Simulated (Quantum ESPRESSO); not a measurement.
A calculation with Quantum ESPRESSO 7.5 of CoP (native input, structure typed inline):

File pw.in:

```
&CONTROL
  calculation = 'scf'
  prefix = 'pwscf'
  outdir = './tmp'
  pseudo_dir = './pseudo'
  tprnfor = .true.
  tstress = .true.
  disk_io = 'low'
/
&SYSTEM
  ibrav = 0
  nat = 2
  ntyp = 2
  ecutwfc = 55
  ecutrho = 440
  nbnd = 21
  occupations = 'smearing'
  smearing = 'fd'
  degauss = 0.00367493
  nspin = 2
  starting_magnetization(1) = 0.1176
  starting_magnetization(2) = 0
/
&ELECTRONS
  conv_thr = 4d-10
  electron_maxstep = 120
  mixing_beta = 0.3
/
ATOMIC_SPECIES
Co    58.9332 Co_pbe_v1.2.uspp.F.UPF
P     30.9738 P.pbe-n-rrkjus_psl.1.0.0.UPF
CELL_PARAMETERS angstrom
   0.0000000000    2.3107900000    2.3107900000
   2.3107900000    0.0000000000    2.3107900000
   2.3107900000    2.3107900000    0.0000000000
ATOMIC_POSITIONS crystal
Co     0.5000000000    0.5000000000    0.5000000000
P      0.0000000000    0.0000000000    0.0000000000
K_POINTS automatic
10 10 10 0 0 0
```

File pp_density.in:

```
&INPUTPP
  prefix = 'pwscf'
  outdir = './tmp'
  filplot = 'density.dat'
  plot_num = 0
/
&PLOT
  nfile = 1
  filepp(1) = 'density.dat'
  iflag = 3
  output_format = 6
  fileout = 'density.cube'
/
```

The input pp_potential.in:

```
&INPUTPP
  prefix = 'pwscf'
  outdir = './tmp'
  filplot = 'potential.dat'
  plot_num = 11
/
&PLOT
  nfile = 1
  filepp(1) = 'potential.dat'
  iflag = 3
  output_format = 6
  fileout = 'potential.cube'
/
```

File pp_spin.in:

```
&INPUTPP
  prefix = 'pwscf'
  outdir = './tmp'
  filplot = 'spin.dat'
  plot_num = 6
/
&PLOT
  nfile = 1
  filepp(1) = 'spin.dat'
  iflag = 3
  output_format = 6
  fileout = 'spin.cube'
/
```

Potentials or basis: SSSP 1.3 efficiency PBE.

The run is started by

```console
$ OMP_NUM_THREADS=1 pw.x -in pw.in > pw.out
$ OMP_NUM_THREADS=1 pp.x -in pp_density.in > pp_density.out
$ OMP_NUM_THREADS=1 pp.x -in pp_potential.in > pp_potential.out
$ OMP_NUM_THREADS=1 pp.x -in pp_spin.in > pp_spin.out
```

The cell was built by a generator and needn't be a form met in nature.

**Question.** Write the same calculation in another form: ASE script, Cartesian positions.

**Answer.** As run:

Contents of run.py:

```python
import numpy as np
from ase.calculators.espresso import Espresso, EspressoProfile
from ase.io import read

atoms = read('CoP.xyz')
atoms.set_initial_magnetic_moments([2.0, 0.0])

input_data = {
    'control': {'calculation': 'scf', 'prefix': 'pwscf', 'outdir': './tmp', 'tprnfor': True, 'tstress': True, 'disk_io': 'nowf'},
    'system': {'ecutwfc': 55.0, 'ecutrho': 440.0, 'nbnd': 21, 'occupations': 'smearing', 'smearing': 'fd', 'degauss': 0.00367493, 'nspin': 2},
    'electrons': {'conv_thr': 4e-10, 'electron_maxstep': 120, 'mixing_beta': 0.3},
}
pseudopotentials = {'Co': 'Co_pbe_v1.2.uspp.F.UPF', 'P': 'P.pbe-n-rrkjus_psl.1.0.0.UPF'}
profile = EspressoProfile(command='pw.x', pseudo_dir='pseudo')
dft = Espresso(profile=profile, input_data=input_data, pseudopotentials=pseudopotentials, kpts=(10, 10, 10), koffset=(0, 0, 0))
atoms.calc = dft

print(f'energy {atoms.get_potential_energy():.8f} eV')
print('forces (eV/A)')
print(np.round(atoms.get_forces(), 6))
print('stress (eV/A^3, Voigt)')
print(np.round(atoms.get_stress(), 8))
print(f'Fermi level {dft.get_fermi_level():.4f} eV')
```

CoP.xyz

```xyz
2
Lattice="0.0000000000 2.3107900000 2.3107900000 2.3107900000 0.0000000000 2.3107900000 2.3107900000 2.3107900000 0.0000000000" Properties=species:S:1:pos:R:3 pbc="T T T"
Co     2.3107900000      2.3107900000      2.3107900000
P      0.0000000000      0.0000000000      0.0000000000
```

Potentials or basis: SSSP 1.3 efficiency PBE.

Launch:

```sh
$ OMP_NUM_THREADS=1 python run.py
```

Both were run:

|  | native input, structure typed inline | ASE script, Cartesian positions |
| --- | --- | --- |
| Pressure | 0.1 GPa | 0.1 GPa |
| Band gap on the k mesh | none (metal or under the smearing width) | none (metal or under the smearing width) |
| Net moment | 0.00 μB per cell | 0.00 μB per cell |
| Absolute moment | 0.00 μB per cell | 0.00 μB per cell |
| Valence electrons inside the program's atomic spheres | Co 15.31; P 2.73 | Co 15.31; P 2.73 |

Keys that steer only the numerical path or the files written may differ.

Caveat: the starting moments collapsed, and a magnetic state may lie lower.

Timing: of two timed runs behind this (PBE single point; inputs of 2 atoms), the shorter needed 79 s of wall time and the longer 82 s, on one thread of Arm Neoverse V1. The hosts were shared with other jobs.
